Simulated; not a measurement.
Molecular dynamics on a 2×2×1 supercell (12 atoms) of MgI2 (CdI2 type), relaxed with r2SCAN+rVV10. Forces come from r2SCAN in a plane-wave code: a Langevin thermostat at fixed volume, 2200 K, steps of 3 fs. Classical nuclei, no spin polarisation; a few dozen steps show the first response, not equilibrium.

```yaml
crystal:
  lattice:
    - [8.3144261629, -1.0e-10, 0.0]
    - [-4.1572130814, 7.200504275, 0.0]
    - [0.0, 0.0, 6.8733251562]
  atoms:
    - { symbol: Mg, position: [0.0, 0.0, 0.0] }
    - { symbol: I, position: [0.1666666667, 0.3333333333, 0.2426220995] }
    - { symbol: I, position: [0.3333333333, 0.1666666667, 0.7573779005] }
    - { symbol: Mg, position: [0.0, 0.5, 0.0] }
    - { symbol: I, position: [0.1666666667, 0.8333333333, 0.2426220995] }
    - { symbol: I, position: [0.3333333333, 0.6666666667, 0.7573779005] }
    - { symbol: Mg, position: [0.5, 0.0, 0.0] }
    - { symbol: I, position: [0.6666666667, 0.3333333333, 0.2426220995] }
    - { symbol: I, position: [0.8333333333, 0.1666666667, 0.7573779005] }
    - { symbol: Mg, position: [0.5, 0.5, 0.0] }
    - { symbol: I, position: [0.6666666667, 0.8333333333, 0.2426220995] }
    - { symbol: I, position: [0.8333333333, 0.6666666667, 0.7573779005] }
kpoints:
  mp_grid: { grid: [3, 3, 2] }
hamiltonian:
  xc: r2scan
scf:
  occupations: { method: fermi_dirac, width: 0.19 }
md:
  ensemble: nvt_langevin
  temperature: 2200
  timestep: 3.0
  n_steps: 40
  initial_velocities: maxwell_boltzmann
  seed: 109
```

Command: `dft run input.yaml --threads 4 --pin off --max-ram 3686MiB --backend cpu --events-out ev --progress --plain --runs-dir out`. It ended after 7.6 min on 4 threads of Arm Neoverse V2 (shared host), load about 0.6 per core; peak host memory 2.5 GiB.

```csv
step,t (fs),T (K),free energy F from step 0 (meV/atom),kinetic energy (meV/atom),largest force (eV/Å)
0,0,2017,0.0,260.7,0.03
1,3,2032,1.5,262.6,0.18
2,6,2122,5.8,274.3,0.38
3,9,2462,13.5,318.2,0.58
4,12,2451,24.7,316.8,0.78
5,15,2255,38.4,291.5,0.98
6,18,2219,54.1,286.8,1.19
7,21,1910,71.3,246.9,1.41
8,24,1793,88.2,231.7,1.62
9,27,1653,102.9,213.7,1.75
10,30,1584,114.4,204.7,1.82
11,33,1425,122.8,184.2,1.89
12,36,1478,129.4,191.1,1.95
13,39,1514,132.5,195.7,1.91
14,42,1332,132.7,172.2,1.85
15,45,1360,134.1,175.8,1.85
16,48,1726,136.2,223.1,1.85
17,51,1855,137.5,239.8,1.90
18,54,1851,138.6,239.3,1.99
19,57,1767,139.8,228.4,2.06
20,60,1993,143.1,257.6,2.12
21,63,2106,151.2,272.2,2.19
22,66,2039,162.4,263.5,2.24
```

The temperature starts at 2017 K, is lowest at step 14 (1332 K, 42 fs) and ends at 2039 K. The atoms start on their lattice sites with kinetic energy alone, so much of it first passes into potential energy. By the last step the atoms have moved 0.31 Å in the root mean square, the drift of the whole cell taken out, 0.65 Å at most. The job's limit cut the run after 22 of 40 steps.

Positions (Å) and forces (eV/Å) at step 22:
```
Mg  -0.240   0.095  -0.080     0.864  -0.425   0.567
I    0.348   2.363   2.189    -0.933  -0.162  -2.031
I    1.712   1.255   5.095     0.874  -0.373   1.127
Mg  -2.224   3.203  -0.033     0.421   1.891   0.631
I   -2.099   5.659   1.516     0.553   0.790  -0.107
I   -0.080   4.668   5.091    -0.077   0.334   0.761
Mg   4.088   0.087   0.038    -1.042  -0.874   0.777
I    4.110   2.609   1.800     0.059  -1.120  -0.320
I    5.932   1.121   5.304     0.354  -0.357  -1.305
Mg   1.981   3.594  -0.012    -0.164   0.077   0.023
I    2.306   5.923   1.735    -0.814   0.532  -0.214
I    4.075   4.853   5.178    -0.095  -0.312   0.091
```
